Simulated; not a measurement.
input.yaml (unnamed code)

```yaml
crystal:
  lattice:
    - [2.8776024221, 0.0, 0.0]
    - [-1.4388012111, 2.4920767995, 0.0]
    - [0.0, 0.0, 4.6361294336]
  atoms:
    - { symbol: Al, position: [0.3333333333, 0.6666666667, 0.25] }
    - { symbol: Al, position: [0.6666666667, 0.3333333333, 0.75] }
hamiltonian:
  xc: hse06
  pseudopotentials:
    kind: paw
    paw:
      Al: "pseudopotentials/Al.paw"
basis:
  ecutwfc: 420
  fft_grid_basis: typed
kpoints:
  mp_grid: { grid: [7, 7, 4], shift: [0, 0, 0] }
magnetization:
  spin_polarized: false
scf:
  occupations: { method: fermi_dirac, width: 0.1 }
output:
  write_density: true
  write_potential: true
  elf: true
  volumetric_format: npy
```

Output

```
Engine: dft, aarch64-unknown-linux-gnu
Pseudopotentials: kind: paw
Pseudopotential: Al, paw, valence charge 3, recommended cutoff 420 eV (normal) 
Functional definition: HSE06
  parameter a = 0.25
  parameter omega = 0.11/bohr
  exchange = pbe_x - a*pbe_x_sr(omega) + a*exact_x_sr(omega)
  correlation = pbe_c
Crystal: 2 atoms, lattice volume = 33.247 Å³
Basis set: ecut = 420 eV, 639 PW (Γ)
Bands: 7, of which v1, the nominal top of the filled ones, is band 3 counted from 1 (2 counted from 0)
Symmetry: 24 space group operations
Space group: P63/mmc (ITA 194), of the structure as read, at distance tolerance 3.2e-5 Å
k-points: 24 of 196
Non-local potential: Al, projectors of the file, l = 0: 2, l = 1: 2, l = 2: 1
PAW form: soft (Blöchl's): semilocal exchange-correlation on the pseudo side does not see the compensation charge
PAW frozen core: Al, regenerated for the run's functional, and the local potential with it (the file was generated under x = pbe(κ = 0.804, μ = 0.2195149727645171), c = pbe(β = 0.06672455060314922))
PAW one-centre angular grid: Al, 110 points (default); XC on 64 Gauss nodes
Initial density: superposition of atomic densities (neutral atoms: chi_scale 0, normalization atom), corrected by the library's trained network
Initial wavefunctions: pseudopotential atomic-orbital guess
Functional: x = pbe(κ = 0.804, μ = 0.2195149727645171), c = pbe(β = 0.06672455060314922), warm-up for x = pbe(κ = 0.804, μ = 0.2195149727645171) + 0.25 (exact − pbe) at short range (hse, ω = 0.20786987370883472 Å⁻¹), c = pbe(β = 0.06672455060314922); HSE06 as pw.x's `hse` composes it (authors' and Libxc's form: `xc: wpbeh`)
SCF iter   1: F=—  HF=-1074.963494 eV  |F-HF|=—  |Δ(HF+E_count)|=         —  Δρ=1.58e-3  dr2=9.78e-4  ethr=1.77e-3  ⟨swp⟩=8.9  Hψ=1048  notcnv=0
SCF iter   2: F=—  HF=-1074.963531 eV  |F-HF|=—  |Δ(HF+E_count)|=   3.75e-5  Δρ=9.86e-4  dr2=3.91e-4  ethr=1.63e-5  ⟨swp⟩=3.4  Hψ=343  notcnv=0  defer=1
iter 3 solved again at ethr=6.71e-9 eV; its pass at ethr=6.52e-6 eV (dr2=4.02e-7 eV) is discarded
SCF iter   3: F=—  HF=-1074.963429 eV  |F-HF|=—  |Δ(HF+E_count)|=   1.03e-4  Δρ=5.42e-5  dr2=6.26e-7  ethr=6.71e-9  ⟨swp⟩=5.0  Hψ=707  notcnv=0
eigensolver tolerance schedule calibrated: the retry pair's looser diagonalisation under-reported the residual by θ = 0.36 (0.12/decade); ethr = c·dr2/N_el runs at the constant in force after the calibration composes with the one it found (an armed cap, an earlier calibration), c = 7.0e-2
SCF iter   4: F=—  HF=-1074.963429 eV  |F-HF|=—  |Δ(HF+E_count)|=   8.79e-8  Δρ=8.92e-6  dr2=1.37e-8  ethr=6.71e-9  ⟨swp⟩=2.0  Hψ=249  notcnv=0
SCF iter   5: F=-1074.963429 eV  HF=-1074.963429 eV  |F-HF|=8.82e-11  |Δ(HF+E_count)|=   1.19e-8  Δρ=1.70e-6  dr2=8.97e-10  ethr=1.60e-10  ⟨swp⟩=3.9  Hψ=371  notcnv=0
SCF 1 converged in 5 iterations: F = -1074.963429 eV  dr2 = 8.97e-10
Initial density: handed on by an earlier stage of this run
Initial wavefunctions: those handed on with the density
Functional: x = pbe(κ = 0.804, μ = 0.2195149727645171) + 0.25 (exact − pbe) at short range (hse, ω = 0.20786987370883472 Å⁻¹), c = pbe(β = 0.06672455060314922); HSE06 as pw.x's `hse` composes it (authors' and Libxc's form: `xc: wpbeh`)
Exchange kernel: α = 0.2500, screened, ω = 0.2079 Å⁻¹, Wigner–Seitz truncation, v(0) = 1044.3751 eV·Å³, q-mesh 7×7×4, nearest image of the exchange supercell L = 18.54 Å, pair-density grid 12×12×18, without the augmentation charges, whose exchange is taken in its separable form by FFT convolution over the k-point mesh (sized by the pseudopotential files, 18×18×32 at the most), smooth part of the exact exchange by density-matrix convolution
Frozen-core exchange: fock
iter 1 solved again at ethr=8.58e-6 eV; its pass at ethr=1.00e-1 eV (dr2=7.36e-4 eV) is discarded
SCF iter   1: F=—  HF=-1075.642942 eV  |F-HF|=—  |Δ(HF+E_count)|=         —  Δρ=1.49e-3  dr2=9.46e-4  ethr=8.58e-6  ⟨swp⟩=5.3  Hψ=1033  notcnv=0
SCF iter   2: F=—  HF=-1075.642213 eV  |F-HF|=—  |Δ(HF+E_count)|=   7.29e-4  Δρ=6.60e-4  dr2=2.54e-4  ethr=8.58e-6  ⟨swp⟩=2.0  Hψ=248  notcnv=0
SCF iter   3: F=—  HF=-1075.642055 eV  |F-HF|=—  |Δ(HF+E_count)|=   1.58e-4  Δρ=8.44e-5  dr2=5.06e-5  ethr=1.96e-6  ⟨swp⟩=4.0  Hψ=375  notcnv=0
SCF iter   4: F=-1075.642565 eV  HF=-1075.642569 eV  |F-HF|=4.62e-6  |Δ(HF+E_count)|=   5.14e-4  Δρ=1.35e-4  dr2=7.03e-6  ethr=2.34e-8  ⟨swp⟩=5.0  Hψ=583  notcnv=0
SCF iter   5: F=—  HF=-1075.642565 eV  |F-HF|=—  |Δ(HF+E_count)|=   4.07e-6  Δρ=1.67e-5  dr2=9.97e-7  ethr=2.34e-8  ⟨swp⟩=3.1  Hψ=331  notcnv=0
SCF iter   6: F=-1075.642572 eV  HF=-1075.642572 eV  |F-HF|=6.91e-8  |Δ(HF+E_count)|=   6.81e-6  Δρ=1.89e-5  dr2=1.44e-7  ethr=9.94e-10  ⟨swp⟩=4.9  Hψ=597  notcnv=0
SCF 2 stopped early in 6 iterations: F = -1075.642572 eV  dr2 = 1.44e-7
hybrid outer 1: dexx = +5.680e-4 eV, tail = 6.46e-7 eV
Exchange kernel: α = 0.2500, screened, ω = 0.2079 Å⁻¹, Wigner–Seitz truncation, v(0) = 1044.3751 eV·Å³, q-mesh 7×7×4, nearest image of the exchange supercell L = 18.54 Å, pair-density grid 12×12×18, without the augmentation charges, whose exchange is taken in its separable form by FFT convolution over the k-point mesh (sized by the pseudopotential files, 18×18×32 at the most), smooth part of the exact exchange by density-matrix convolution
Frozen-core exchange: fock
SCF iter   1: F=—  HF=-1075.642573 eV  |F-HF|=—  |Δ(HF+E_count)|=         —  Δρ=2.45e-6  dr2=1.30e-9  ethr=5.39e-8  ⟨swp⟩=4.2  Hψ=420  notcnv=0
SCF iter   2: F=-1075.642573 eV  HF=-1075.642573 eV  |F-HF|=5.46e-12  |Δ(HF+E_count)|=   1.09e-8  Δρ=1.48e-6  dr2=3.86e-10  ethr=1.95e-11  ⟨swp⟩=4.7  Hψ=534  notcnv=0
SCF 3 converged in 2 iterations: F = -1075.642573 eV  dr2 = 3.86e-10
hybrid outer 2: dexx = +1.695e-9 eV, tail = 1.06e-9 eV, Δε = 5.72e-4 eV (about 3.67e-5 eV left of the loop's levels)
at 1 of the mixer's solves, all of them in the SCFs whose states led to this one, it left a direction of its history that read negative out of its fit and stepped the other way along it
hybrid SCF converged: 2 outer / 8 inner (+5 warm-up), last move |dexx| = 1.69e-9 eV, tail = 1.06e-9 eV
Stability not checked: this state was not tested for a lower state beside it, because the functional holds exact exchange (a hybrid, or Hartree-Fock), whose exchange loop this test does not read (fock_operator; see scf.lower_state_search)
Free energy (F): -1075.642573 eV
Frozen-core exchange: fock
Harris-Foulkes:  -1075.642573 eV  (|F-HF|=5.46e-12)
Internal energy: -1075.622934 eV  (E = F + TS)
E sigma→0 (E₀):  -1075.632753 eV
Entropy (-TS):   -0.019639 eV (-9.820 meV/atom)
Fermi energy:    7.859321 eV
--- Per-component energies (eV) ---
  E_band       = 17.119857
  E_kinetic    = 45.358740
  E_local      = 19.768037  (includes V_loc(G=0)·N_el)
  E_nonlocal   = 20.255567
  E_hartree    = 0.196090
  E_xc         = -65.349887
  E_vxc        = -47.917943  (∫ρ·V_xc dr)
  E_exx        = -6.724838  (= α·E_x^exact, valence–valence)
  E_paw        = -942.381830  (= ΣΔE_a)
  E_vpaw       = -7.287057  (= ΣTr[D̂ρ^β])
  E_aug_tail   = -0.000004  (compensation charges beyond the density's cutoff)
  E_ewald      = -146.655113
  E_core_change = -0.089696  (= ΣΔE_core)
  E_smearing   = -0.019639  (= −TS)
  E_closure    = 0.000000  (closes the sum)
  Σ components = -1075.642573   (vs F -1075.642573, Δ=0.00e0)
--- Band table (eV; the first three rows and the last of 24) ---
  k-point 0: bands = ["-4.7458", "2.6961", "3.0741", "19.0905", "19.0905", "19.4856", "19.4856"]
  k-point 1: bands = ["-4.2655", "-0.4428", "7.0829", "17.1954", "19.4358", "19.4358", "19.8614"]
  k-point 2: bands = ["-2.8282", "-2.8282", "11.9565", "11.9565", "20.3588", "20.3588", "20.3588"]
  k-point 23: bands = ["3.5711", "3.5711", "7.0035", "7.0035", "7.8617", "7.8617", "17.8730"]
```

Launched by

```sh
dft run input.yaml --threads 4 --pin off --max-ram 8192MiB --backend cpu --events-out ev --progress --plain --runs-dir out
```

On 4 threads of Arm Neoverse V1 (shared host) this took about 2.9 s of wall time and 8.6 s of CPU time, with 0.66 GiB at the peak.
